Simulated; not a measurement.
**What a trial cell of Cu4Sn3 relaxes into**

The calculation used an electronic-structure code, DFT PBE, scalar-relativistic, plane waves, PAW. Cutoff 420 eV, Gaussian smearing, Γ-centred meshes. Cell and atoms relax first on a coarse mesh, the cell is then made exact in the group found at 0.06 to 0.08 Å, and last on a converged mesh; the steps can't lower the symmetry of their start. No spin polarisation.

This trial cell of Cu4Sn3 was written down by chemical analogy (Cmcm, No. 63). Its size is a guess.

```yaml
crystal:
  lattice:
    - [6.49500, -3.75000, 0.00000]
    - [6.49500, 3.75000, 0.00000]
    - [0.00000, 0.00000, 5.29000]
  atoms:
    - { symbol: Cu, position: [0.00000, 0.00000, 0.00000] }
    - { symbol: Cu, position: [0.00000, 0.00000, 0.50000] }
    - { symbol: Cu, position: [0.33333, 0.33333, 0.50000] }
    - { symbol: Cu, position: [0.33333, 0.33333, 0.00000] }
    - { symbol: Cu, position: [0.66667, 0.33333, 0.75000] }
    - { symbol: Cu, position: [0.33333, 0.66667, 0.25000] }
    - { symbol: Cu, position: [0.66667, 0.66667, 0.00000] }
    - { symbol: Cu, position: [0.66667, 0.66667, 0.50000] }
    - { symbol: Sn, position: [0.00000, 0.33334, 0.75000] }
    - { symbol: Sn, position: [0.66666, 0.00000, 0.75000] }
    - { symbol: Sn, position: [0.33333, 0.66667, 0.75000] }
    - { symbol: Sn, position: [0.00000, 0.66666, 0.25000] }
    - { symbol: Sn, position: [0.33334, 0.00000, 0.25000] }
    - { symbol: Sn, position: [0.66667, 0.33333, 0.25000] }
```

The zero of energy is the elements' standard structures at the same level; no fitted shifts are applied. The references include grey tin.

Problem. Where does the relaxation end?

Solution. The symmetry stays Cmcm (No. 63). The volume per atom shrinks by 1.9 %, from 18.4 to 18.0 Å³. The shortest distance goes from 2.50 Å (Cu–Sn) to 2.65 Å (Cu–Sn and Cu–Cu). Conventional cell: a = 12.864 Å, b = 7.403 Å, c = 5.306 Å. Cu on a site of symmetry 2/m has 4 Cu at 2.65–2.69 Å, 2 Sn at 2.66 Å and 4 Sn at 2.93 Å; Cu on a site of symmetry 2 has 4 Cu at 2.65–2.74 Å, 4 Sn at 2.72–2.75 Å and 2 Sn at 2.95 Å; Cu on a site of symmetry m2m is surrounded by 5 Sn at 2.65–2.77 Å and 6 Cu at 2.69–2.74 Å; around Sn on a site of symmetry m lie 3 Cu at 2.67–2.72 Å and 4 Cu at 2.93–2.95 Å; around Sn on a site of symmetry m2m lie 9 Cu at 2.65–2.77 Å.

```cif
data_structure
_symmetry_space_group_name_H-M 'Cmcm'
_symmetry_Int_Tables_number 63
_cell_length_a 12.8640
_cell_length_b 7.4030
_cell_length_c 5.3064
_cell_angle_alpha 90.000
_cell_angle_beta 90.000
_cell_angle_gamma 90.000
_cell_volume 505.34
loop_
_atom_site_label
_atom_site_type_symbol
_atom_site_symmetry_multiplicity
_atom_site_Wyckoff_symbol
_atom_site_fract_x
_atom_site_fract_y
_atom_site_fract_z
_atom_site_occupancy
Cu1 Cu 4 a 0.00000 0.00000 0.50000 1
Cu2 Cu 8 e 0.84714 0.50000 0.00000 1
Cu3 Cu 4 c 0.00000 0.31545 0.25000 1
Sn1 Sn 8 g 0.68402 0.64880 0.25000 1
Sn2 Sn 4 c 0.00000 0.68925 0.25000 1
```

Problem. Give its energy and gap.

Solution. The energy over the elements is +0.02 eV/atom and the gap on the 6×6×6 mesh of the 14-atom cell is 0 eV (a metal).

The formation energy is too near zero to say whether this cell lies below the elements.

The last run used Gaussian smearing of 0.10 eV. The k mesh leaves some 4 meV/atom of noise in the energy of each metallic cell. A later test with randomly moved atoms came back to the same energy, though modes that don't fit the test's cell weren't probed.

Timing: of two of the runs behind this (PBE cell relaxation; inputs of 14 atoms), the shorter needed 61 s of wall time and the longer 6.7 min, on one thread of Intel Xeon 6975P-C (Granite Rapids). Launch command: `dft run input.yaml --threads 1 --pin off --max-ram 2560MiB --backend cpu --events-out ev --progress --plain --runs-dir out`. The hosts were shared, and the program was a development build.
